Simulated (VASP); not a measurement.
## CdTe in VASP 6.6.1, single-point calculation

INCAR

```
SIGMA = 0.02
NSW = 0
EDIFF = 1E-7
PREC = Accurate
LCHARG = .FALSE.
LREAL = .FALSE.
GGA = PE
NELECT = 18.02
LASPH = .TRUE.
LWAVE = .FALSE.
NBANDS = 16
NELM = 120
ISMEAR = -1
IBRION = -1
ISIF = 2
ENCUT = 520
```

KPOINTS

```
KPOINTS created by Atomic Simulation Environment
0
Gamma
6 6 6
0 0 0
```

POSCAR

```
Cd Te
 1.0000000000000000
    -0.1183603717000000    3.2599933980000002    3.2599933980000002
     3.2599933980000002   -0.1183603717000000    3.2599933980000002
     3.2599933980000002    3.2599933980000002   -0.1183603717000000
 Cd  Te
   1   1
Cartesian
 -0.0219872965531775 -0.0219872965531775 -0.0219872965531775
  1.6223939026281780  1.6223939026281777  1.6223939026281782
```

The recommended PBE PAW datasets give the neutral cell 18 valence electrons.

Command

```
mpirun -np 1 vasp_std
```

OSZICAR

```
N       E                     dE             d eps       ncg     rms          rms(c)
DAV:   1     0.999465403730E+02    0.99947E+02   -0.81313E+03  1024   0.962E+02
DAV:   2    -0.126699462221E+01   -0.10121E+03   -0.96225E+02  1288   0.234E+02
DAV:   3    -0.494214282622E+01   -0.36751E+01   -0.36710E+01  1232   0.461E+01
DAV:   4    -0.497626726813E+01   -0.34124E-01   -0.34123E-01  1592   0.397E+00
DAV:   5    -0.497634998648E+01   -0.82718E-04   -0.82718E-04  1280   0.183E-01    0.497E+00
DAV:   6    -0.474988674496E+01    0.22646E+00   -0.38258E-01  1248   0.689E+00    0.414E+00
DAV:   7    -0.473465989826E+01    0.15227E-01   -0.10273E-01  1216   0.203E+00    0.160E+00
DAV:   8    -0.473561854440E+01   -0.95865E-03   -0.98854E-03  1144   0.111E+00    0.444E-01
DAV:   9    -0.473597794640E+01   -0.35940E-03   -0.10199E-03  1208   0.314E-01    0.918E-02
DAV:  10    -0.473603596287E+01   -0.58016E-04   -0.10897E-04  1320   0.102E-01    0.532E-02
DAV:  11    -0.473607964688E+01   -0.43684E-04   -0.82166E-05  1160   0.536E-02    0.366E-02
DAV:  12    -0.473607881816E+01    0.82872E-06   -0.29085E-06  1328   0.125E-02    0.221E-02
DAV:  13    -0.473607868648E+01    0.13168E-06   -0.73173E-07  1248   0.392E-03    0.120E-02
DAV:  14    -0.473607882132E+01   -0.13483E-06   -0.74663E-07  1232   0.461E-03    0.598E-03
DAV:  15    -0.473607887694E+01   -0.55623E-07   -0.51440E-08  1080   0.184E-03
   1 F= -.47360789E+01 E0= -.47360094E+01  d E =-.139042E-03
```

From OUTCAR

```
k-points           NKPTS =     32   k-points in BZ     NKDIM =     32   number of bands    NBANDS=     16

   NELECT =      18.0200    total number of electrons

   dimension x,y,z NGX =    36 NGY =   36 NGZ =   36
   dimension x,y,z NGXF=    72 NGYF=   72 NGZF=   72

  energy-cutoff  :      520.00
  volume of cell :       73.06
      direct lattice vectors                 reciprocal lattice vectors
    -0.118360372  3.259993398  3.259993398    -0.145264670  0.150737486  0.150737486
     3.259993398 -0.118360372  3.259993398     0.150737486 -0.145264670  0.150737486
     3.259993398  3.259993398 -0.118360372     0.150737486  0.150737486 -0.145264670

 k-points in reciprocal lattice and weights: KPOINTS created by Atomic Simulation Env
   0.00000000  0.00000000  0.00000000       0.005
   0.16666667  0.00000000  0.00000000       0.028
   0.33333333  0.00000000  0.00000000       0.028
   0.50000000  0.00000000  0.00000000       0.014
   0.16666667  0.16666667  0.00000000       0.028
   0.33333333  0.16666667 -0.00000000       0.056
   0.50000000  0.16666667  0.00000000       0.056
  -0.33333333  0.16666667  0.00000000       0.056
   ...

 E-fermi :   3.2337

 k-point     1 :       0.0000    0.0000    0.0000
  band No.  band energies     occupation
      1      -9.0564      2.00000
      2      -6.3313      2.00000
      3      -6.3313      2.00000
      4      -6.3272      2.00000
      5      -6.1208      2.00000
      6      -6.1208      2.00000
      7       1.6572      2.00000
      8       1.6572      2.00000
      9       1.8346      2.00000
     10       2.2934      2.00000
     11       6.2314      0.00000
     12       6.2314      0.00000
     13       6.7180      0.00000
     14       9.1051      0.00000
     15      10.9605      0.00000
     16      10.9605      0.00000

 k-point     2 :       0.1667    0.0000    0.0000
  band No.  band energies     occupation
      1      -8.9741      2.00000
      2      -6.3160      2.00000
      3      -6.3150      2.00000
      4      -6.2562      2.00000
      5      -6.1226      2.00000
      6      -6.1202      2.00000
      7       0.0212      2.00000
      8       1.4735      2.00000
      9       1.6626      2.00000
     10       3.4206      0.00017
     11       6.3606      0.00000
     12       6.5654      0.00000
     13       6.9361      0.00000
     14      10.0260      0.00000
     15      10.0715      0.00000
     16      10.3807      0.00000

 k-point     3 :       0.3333    0.0000    0.0000
  band No.  band energies     occupation
      1      -8.8093      2.00000
      2      -6.2916      2.00000
      3      -6.2886      2.00000
      4      -6.1224      2.00000
      5      -6.1156      2.00000
      6      -6.0271      2.00000
      7      -1.6206      2.00000
      8       1.1602      2.00000
      9       1.3400      2.00000
     10       3.6445      0.00000
     11       6.9485      0.00000
     12       7.0497      0.00000
     13       7.7601      0.00000
     14       9.8468      0.00000
     15      10.2458      0.00000
     16      10.8567      0.00000

 ...

  Total        0.1112265      0.1112265      0.1112265      0.2756096      0.2756096      0.2756096
  in kB        2.4390357      2.4390357      2.4390357      6.0437200      6.0437200      6.0437200
  external PRESSURE =       2.4390357 kB  Pullay stress =       0.0000000 kB

 POSITION                                       TOTAL-FORCE (eV/Angst)
 -----------------------------------------------------------------------------------
      6.37964      6.37964      6.37964        -0.013597     -0.013597     -0.013597
      1.62239      1.62239      1.62239         0.013597      0.013597      0.013597
 -----------------------------------------------------------------------------------
    total drift:                               -0.000051     -0.000051     -0.000051

  FREE ENERGIE OF THE ION-ELECTRON SYSTEM (eV)
  ---------------------------------------------------
  free  energy   TOTEN  =        -4.7360788769 eV

  energy  without entropy=       -4.7359398354  energy(sigma->0) =       -4.73600936
```

It converged. Results: pressure 0.2 GPa; largest force 0.02 eV/Å.

The cell is charged and sits in a uniform background.

On sound settings PBE gives a gap of 0.46 eV on its mesh and a pressure of -0.2 GPa for the intended cell.

The run took about 42 s on one core of a shared host (Intel Xeon Platinum 8488C) and held 0.22 GiB at most.
